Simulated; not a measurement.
An input:

```yaml
crystal:
  lattice:
    - [-1.3251324763, 1.3251324763, 1.3251324763]
    - [1.3251324763, -1.3251324763, 1.3251324763]
    - [1.3251324763, 1.3251324763, -1.3251324763]
  atoms:
    - { symbol: Co, position: [0.0, 0.0, 0.0], spin: 1.782 }
hamiltonian:
  xc: pbesol
  pseudopotentials:
    kind: paw
    paw:
      Co: "pseudopotentials/Co.paw"
basis:
  ecutwfc: 420
  fft_grid_basis: typed
kpoints:
  mp_grid: { grid: [18, 18, 18], shift: [0, 0, 0] }
magnetization:
  spin_polarized: true
scf:
  occupations: { method: fermi_dirac, width: 0.05 }
  lower_state_search: "off"
output:
  stress: true
```

and its output:

```
Warning: the record states the generating functional pbe (its physics header spells it `PBE`), which answers neither for hamiltonian.xc's functional nor for the pbesol family's — results may be inconsistent (PPs are generated against a specific XC)
Engine: dft, x86_64-unknown-linux-gnu
Pseudopotentials: kind: paw
Pseudopotential: Co, paw, valence charge 17, recommended cutoff 420 eV (normal) 
Functional definition: PBEsol
  exchange = pbesol_x
  correlation = pbesol_c
Crystal: 1 atoms, lattice volume = 9.308 Å³
Basis set: ecut = 420 eV, 177 PW (Γ)
Bands: 14, of which v1, the nominal top of the filled ones, is band 9 counted from 1 (8 counted from 0)
Symmetry: 48 space group operations
Space group: Im-3m (ITA 229), of the structure as read, at distance tolerance 2.1e-5 Å
Magnetic group: BNS 229.140 (UNI 1642), of the structure as read, at distance tolerance 2.1e-5 Å
k-points: 195 of 5832
Non-local potential: Co, projectors of the file, l = 0: 3, l = 1: 2, l = 2: 3, l = 3: 1
PAW form: soft (Blöchl's): semilocal exchange-correlation on the pseudo side does not see the compensation charge
PAW frozen core: Co, regenerated for the run's functional, and the local potential with it (the file was generated under x = pbe(κ = 0.804, μ = 0.2195149727645171), c = pbe(β = 0.06672455060314922))
PAW one-centre angular grid: Co, 590 points (default); XC on 64 Gauss nodes
Initial density: superposition of atomic densities (chi_scale 0.1, normalization cell)
Starting moments: Σ|m| = 1.782 μB on 1 of 1 site
Initial wavefunctions: pseudopotential atomic-orbital guess
Functional: x = pbesol(κ = 0.804, μ = 0.12345679012345678), c = pbesol(β = 0.046)
iter 1 solved again at ethr=2.21e-3 eV; its pass at ethr=3.10e-3 eV (dr2=3.76e-1 eV) is discarded
SCF iter   1: F=—  HF=-5092.729410 eV  |F-HF|=—  |Δ(HF+E_count)|=         —  Δρ=7.28e-2 (↑2.60e-2 ↓7.28e-2)  dr2=3.76e-1  dr2_m=9.29e-2  M=1.619 μB ∫|m|=1.635 μB  β_m=0.30  ethr=2.21e-3  ⟨swp⟩=1.0  Hψ=35350  notcnv=0
SCF iter   2: F=—  HF=-5092.690643 eV  |F-HF|=—  |Δ(HF+E_count)|=   3.88e-2  Δρ=2.84e-2 (↑2.84e-2 ↓2.60e-2)  dr2=6.51e-3  dr2_m=5.64e-2  M=1.609 μB ∫|m|=1.641 μB  β_m=1.00  ethr=2.21e-3  ⟨swp⟩=2.5  Hψ=9514  notcnv=0
SCF iter   3: F=—  HF=-5092.705067 eV  |F-HF|=—  |Δ(HF+E_count)|=   1.44e-2  Δρ=1.14e-2 (↑7.16e-3 ↓1.14e-2)  dr2=3.82e-3  dr2_m=4.25e-3  M=1.606 μB ∫|m|=1.674 μB  β_m=1.00  ethr=3.83e-5  ⟨swp⟩=2.1  Hψ=13210  notcnv=0  defer=189
SCF iter   4: F=—  HF=-5092.716347 eV  |F-HF|=—  |Δ(HF+E_count)|=   1.13e-2  Δρ=4.87e-3 (↑4.87e-3 ↓9.51e-4)  dr2=1.82e-3  dr2_m=3.51e-4  M=1.609 μB ∫|m|=1.687 μB  β_m=1.00  ethr=2.25e-5  ⟨swp⟩=2.1  Hψ=10710  notcnv=0  defer=196
SCF iter   5: F=—  HF=-5092.726293 eV  |F-HF|=—  |Δ(HF+E_count)|=   9.95e-3  Δρ=2.74e-3 (↑2.74e-3 ↓1.26e-3)  dr2=2.25e-4  dr2_m=2.62e-4  M=1.616 μB ∫|m|=1.697 μB  β_m=1.00  ethr=1.07e-5  ⟨swp⟩=2.5  Hψ=8290  notcnv=0  defer=196
SCF iter   6: F=—  HF=-5092.732417 eV  |F-HF|=—  |Δ(HF+E_count)|=   6.12e-3  Δρ=1.26e-3 (↑1.26e-3 ↓7.95e-4)  dr2=1.29e-5  dr2_m=8.83e-5  M=1.620 μB ∫|m|=1.703 μB  β_m=1.00  ethr=1.32e-6  ⟨swp⟩=2.0  Hψ=8844  notcnv=0  defer=196
SCF iter   7: F=—  HF=-5092.736032 eV  |F-HF|=—  |Δ(HF+E_count)|=   3.62e-3  Δρ=8.03e-4 (↑8.03e-4 ↓7.96e-4)  dr2=1.17e-6  dr2_m=5.27e-5  M=1.624 μB ∫|m|=1.708 μB  β_m=0.30  ethr=7.57e-8  ⟨swp⟩=2.0  Hψ=8679  notcnv=0  defer=196
Mixer restart at iter 7: flushing history
spin-set hold released at iteration 7 (site moments contracting): the magnetisation degrees of freedom join the quasi-Newton model from the next iteration; the mixer history was flushed
SCF iter   8: F=—  HF=-5092.738312 eV  |F-HF|=—  |Δ(HF+E_count)|=   2.28e-3  Δρ=1.10e-3 (↑1.04e-3 ↓1.10e-3)  dr2=1.76e-6  dr2_m=9.58e-5  M=1.626 μB ∫|m|=1.711 μB  β_m=0.65  ethr=6.90e-9  ⟨swp⟩=2.7  Hψ=9679  notcnv=0  defer=196
SCF iter   9: F=—  HF=-5092.740779 eV  |F-HF|=—  |Δ(HF+E_count)|=   2.47e-3  Δρ=8.79e-4 (↑8.02e-4 ↓8.79e-4)  dr2=8.92e-7  dr2_m=5.93e-5  M=1.634 μB ∫|m|=1.721 μB  β_m=0.82  ethr=6.90e-9  ⟨swp⟩=3.0  Hψ=11827  notcnv=0  defer=196
SCF iter  10: F=—  HF=-5092.740796 eV  |F-HF|=—  |Δ(HF+E_count)|=   1.63e-5  Δρ=1.05e-4 (↑8.65e-5 ↓1.05e-4)  dr2=1.96e-8  dr2_m=7.80e-7  M=1.634 μB ∫|m|=1.723 μB  β_m=0.91  ethr=5.88e-10  ⟨swp⟩=3.0  Hψ=21190  notcnv=0
SCF iter  11: F=—  HF=-5092.740796 eV  |F-HF|=—  |Δ(HF+E_count)|=   1.79e-7  Δρ=3.71e-5 (↑3.65e-5 ↓3.71e-5)  dr2=2.45e-7  dr2_m=4.75e-9  M=1.634 μB ∫|m|=1.723 μB  β_m=0.85  ethr=1.15e-10  ⟨swp⟩=3.8  Hψ=15761  notcnv=0
SCF iter  12: F=—  HF=-5092.740796 eV  |F-HF|=—  |Δ(HF+E_count)|=   1.61e-9  Δρ=3.81e-5 (↑3.20e-5 ↓3.81e-5)  dr2=2.28e-7  dr2_m=1.41e-9  M=1.635 μB ∫|m|=1.723 μB  β_m=0.64  ethr=1.15e-10  ⟨swp⟩=2.2  Hψ=8847  notcnv=0  defer=197
SCF iter  13: F=-5092.740796 eV  HF=-5092.740796 eV  |F-HF|=2.22e-8  |Δ(HF+E_count)|=   5.04e-8  Δρ=1.22e-5 (↑9.69e-6 ↓1.22e-5)  dr2=2.21e-8  dr2_m=2.04e-10  M=1.635 μB ∫|m|=1.723 μB  ethr=1.15e-10  ⟨swp⟩=2.0  Hψ=16932  notcnv=0
SCF 1 converged in 13 iterations: F = -5092.740796 eV  dr2 = 2.21e-8
SCF converged after 13 iterations
Magnetization: 1.6345 μB (9.3173 up, 7.6827 down)
Absolute magnetization: 1.7235 μB (∫|ρ↑−ρ↓|, with the PAW one-centre terms)
Spin contamination: 0.0169 ħ² per cell (⟨S²⟩ above its minimum at these occupations)
Per-site moments (μB) at R_I (Å): [(1.672413364465662, 0.9467686699808541)]
Free energy (F): -5092.740796 eV
Harris-Foulkes:  -5092.740796 eV  (|F-HF|=2.22e-8)
Internal energy: -5092.730416 eV  (E = F + TS)
E sigma→0 (E₀):  -5092.735606 eV
Entropy (-TS):   -0.010380 eV (-10.380 meV/atom)
Fermi energy:    22.576898 eV
--- Per-component energies (eV) ---
  E_band       = -186.230634
  E_kinetic    = 458.708318
  E_local      = -2610.085626  (includes V_loc(G=0)·N_el)
  E_nonlocal   = 456.672087
  E_hartree    = 1102.225616
  E_xc         = -159.546534
  E_vxc        = -206.913004  (∫ρ·V_xc dr)
  E_paw        = -1483.695183  (= ΣΔE_a)
  E_vpaw       = -489.073688  (= ΣTr[D̂ρ^β])
  E_aug_tail   = 0.000036  (compensation charges beyond the density's cutoff)
  E_ewald      = -2857.197550
  E_core_change = 0.188419  (= ΣΔE_core)
  E_smearing   = -0.010380  (= −TS)
  E_closure    = 0.000000  (closes the sum)
  Σ components = -5092.740796   (vs F -5092.740796, Δ=0.00e0)
--- Stress (GPa, compression-positive) ---
       41.272008      -0.000000       0.000000
        0.000000      41.272008      -0.000000
        0.000000       0.000000      41.272008
  P = ⅓ Tr σ = 41.2720 GPa (412.720 kbar)
```

Run time: the PBEsol equation of state behind this took 2.9 s of wall time on 2 threads (processor not recorded). The program was a development build.
